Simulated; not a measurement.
Free-standing sheets of the MX2ene type (trial structures, which may not exist), each relaxed and isolated along c. One member:

```xyz
3
Lattice="4.0364 0.0000 0.0000 -2.0182 3.4956 0.0000 0.0000 0.0000 30.0000" Properties=species:S:1:pos:R:3 pbc="T T F"
La    0.0000    0.0000   17.2490
Ge    0.0000    2.3304   15.4123
Ge    2.0182    1.1652   14.3388
```

The calculation used DFT PBE+D3(BJ), scalar-relativistic, plane waves, PAW. Cutoff 420 eV, Γ-centred meshes, Gaussian smearing of 0.10 eV, no spin polarisation.

| sheet | atoms | top / bottom atoms | a (Å) | b (Å) | thickness (Å) |
| --- | --- | --- | --- | --- | --- |
| LaGe2 | 3 | La / Ge | 4.036 | 4.036 | 2.91 |
| LaSi2 | 3 | La / Si | 3.858 | 3.858 | 2.70 |
| LuSi2 | 3 | Lu / Si | 3.720 | 3.720 | 2.73 |

Task: What gaps do they have, and where do the levels lie against the vacuum (top / bottom face where they differ)?

Result: 
```json
{"sheet": "LaGe2", "gap": "none (metal or semimetal)", "gap with spin-orbit coupling": "none (metal or semimetal)", "valence top under vacuum (eV)": "", "conduction bottom under vacuum (eV)": "", "work function (eV)": "3.42 / 4.29"}
{"sheet": "LaSi2", "gap": "none (metal or semimetal)", "gap with spin-orbit coupling": "none (metal or semimetal)", "valence top under vacuum (eV)": "", "conduction bottom under vacuum (eV)": "", "work function (eV)": "3.50 / 4.54"}
{"sheet": "LuSi2", "gap": "none (metal or semimetal)", "gap with spin-orbit coupling": "none (metal or semimetal)", "valence top under vacuum (eV)": "", "conduction bottom under vacuum (eV)": "", "work function (eV)": "3.61 / 4.58"}
```

Sheets with gaps under 0.05 eV or doubtful band edges, and those with a partly filled f shell but no U, are left out.

Levels against the vacuum are without spin-orbit coupling. In sheets with La, Th or Ac empty f levels come out too low without a Hubbard U and can form the conduction band's edge or flat bands above it.

The faces of LaGe2, LaSi2, LuSi2 differ in their atoms, so a dipole across the sheet shifts one vacuum level against the other.

Wall time of the runs with 3 atoms in the input: PBE+D3(BJ) single point (3 runs), 46 to 72 s each; PBE+D3(BJ) single point with spin-orbit coupling (3 runs), 87 s to 3.4 min each. They ran on 2 threads of Arm Neoverse V1 or Arm Neoverse V2. Launch command: `dft run input.yaml --threads 2 --pin off --max-ram 5632MiB --backend cpu --events-out ev --progress --plain --runs-dir out`. This isn't a like-for-like benchmark. The hosts were shared, and the program was a development build.
